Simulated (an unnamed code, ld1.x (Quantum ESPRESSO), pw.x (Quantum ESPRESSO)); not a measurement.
# Equation-of-state test of one TM potential (Be)

* Element: Be (Z = 4)
* Generator: ld1.x (Quantum ESPRESSO) 7.5
* Type: norm-conserving Troullier–Martins (Kleinman–Bylander form)
* Functional: PBE
* Relativity: scalar-relativistic
* Frozen core: [He]
* Valence charge: 2
* Reference configuration: 2s2 2p0
* Partial waves: 2s (bound): rc 2.05 bohr; 3d channel at -0.1 Ry: rc 4.50 bohr; 2p (bound, empty): rc 4.15 bohr
* Local potential: the p channel
* Core correction: Bessel-smoothed model core inside 1.25 bohr

Crystal test: bcc Be in pw.x 7.5, no spin, 18³ k-points, Fermi–Dirac smearing 0.01 Ry, cutoffs 50/200 Ry. The reference is all-electron LAPW (unnamed code) with the same functional, mesh and smearing; V0 and B0 come from Birch–Murnaghan fits to the pressures at five volumes. Errors are pseudo minus all-electron; Δ is the rms difference of the E(V) curves that follow from these fits, minima aligned, over ±6 % about the mean V0. Mesh and smearing are coarse, so the numbers serve the comparison and aren't converged zero-temperature values; the lattice is a test structure that the element need not adopt.

All-electron: a0 = 2.501 Å (V0 = 7.82 Å³/atom), B0 = 122.0 GPa.

Q: How far does the potential miss the all-electron equation of state?

A: mean pressure error (GPa): -23.49. The pressure does not cross zero within the volumes sampled, so no fit is given. The largest radius (4.50 bohr) exceeds half the bond length (2.05 bohr), so the spheres overlap, which is one possible source of error among others. This is a poor potential for the solid.

```csv
V (Å³/atom),P all-electron (GPa),P pseudo (GPa)
7.430,6.89,-21.19
7.625,3.27,-22.40
7.821,0.04,-23.33
8.017,-2.85,-24.04
8.212,-5.43,-24.57
```

Q: At the middle volume, how do free energy and pressure move when the wave cutoff is lowered (ecutrho kept at four times it)?

A:

| cutoff (Ry) | shift of F (meV/atom) | shift of P (GPa) |
| --- | --- | --- |
| 22 | +6.8 | -0.04 |
| 30 | +1.4 | -0.12 |
| 40 | +0.1 | +0.01 |

Input at the middle volume:

```
&control
  calculation='scf', prefix='x', pseudo_dir='./', outdir='./tmp', tstress=.true., disk_io='none'
/
&system
  ibrav=0, nat=1, ntyp=1, ecutwfc=50, ecutrho=200, nbnd=8,
  occupations='smearing', smearing='fd', degauss=0.01
/
&electrons
  conv_thr=1e-09, mixing_beta=0.4, electron_maxstep=70
/
ATOMIC_SPECIES
Be 1.0 Be.UPF
CELL_PARAMETERS angstrom
  -1.25045317 1.25045317 1.25045317
  1.25045317 -1.25045317 1.25045317
  1.25045317 1.25045317 -1.25045317
ATOMIC_POSITIONS crystal
Be 0.0000 0.0000 0.0000
K_POINTS automatic
18 18 18 0 0 0
```

```bash
pw.x < Be.scf.in > Be.scf.out
```

Lines of the output:

```
Message from routine setup:
     using ibrav=0 with symmetry is DISCOURAGED, use correct ibrav instead
     lattice parameter (alat)  =       4.0929  a.u.
     unit-cell volume          =      52.7787 (a.u.)^3
     number of electrons       =         2.00
     number of Kohn-Sham states=            8
     kinetic-energy cutoff     =      50.0000  Ry
     charge density cutoff     =     200.0000  Ry
     scf convergence threshold =      1.0E-09
     Exchange-correlation= PBE
     number of k points=   195  Fermi-Dirac smearing, width (Ry)=  0.0100
     iteration #  1     ecut=    50.00 Ry     beta= 0.40
     total energy              =      -2.58352542 Ry
     estimated scf accuracy    <       0.00446163 Ry
     iteration #  2     ecut=    50.00 Ry     beta= 0.40
     total energy              =      -2.58301932 Ry
     estimated scf accuracy    <       0.00155743 Ry
     iteration #  3     ecut=    50.00 Ry     beta= 0.40
     total energy              =      -2.58303095 Ry
     estimated scf accuracy    <       0.00000024 Ry
     iteration #  4     ecut=    50.00 Ry     beta= 0.40
     total energy              =      -2.58303096 Ry
     estimated scf accuracy    <          3.8E-09 Ry
     iteration #  5     ecut=    50.00 Ry     beta= 0.40
     the Fermi energy is     9.0071 ev
!    total energy              =      -2.58303096 Ry
     estimated scf accuracy    <          5.1E-11 Ry
     smearing contrib. (-TS)   =      -0.00051343 Ry
     The total energy is F=E-TS. E is the sum of the following terms:
     one-electron contribution =       2.04000050 Ry
     hartree contribution      =       0.00819899 Ry
     xc contribution           =      -1.55055462 Ry
     ewald contribution        =      -3.08016240 Ry
     convergence has been achieved in   5 iterations
          total   stress  (Ry/bohr**3)                   (kbar)     P=     -233.34
     Message from routine punch:
     Nothing written, as per user request (disk_io='none')
```

The run at the middle volume (195 k-points, 5 iterations) took about 2.9 s on one core of a shared host (Neoverse-V1, 32 threads, 247 GiB, load 10).
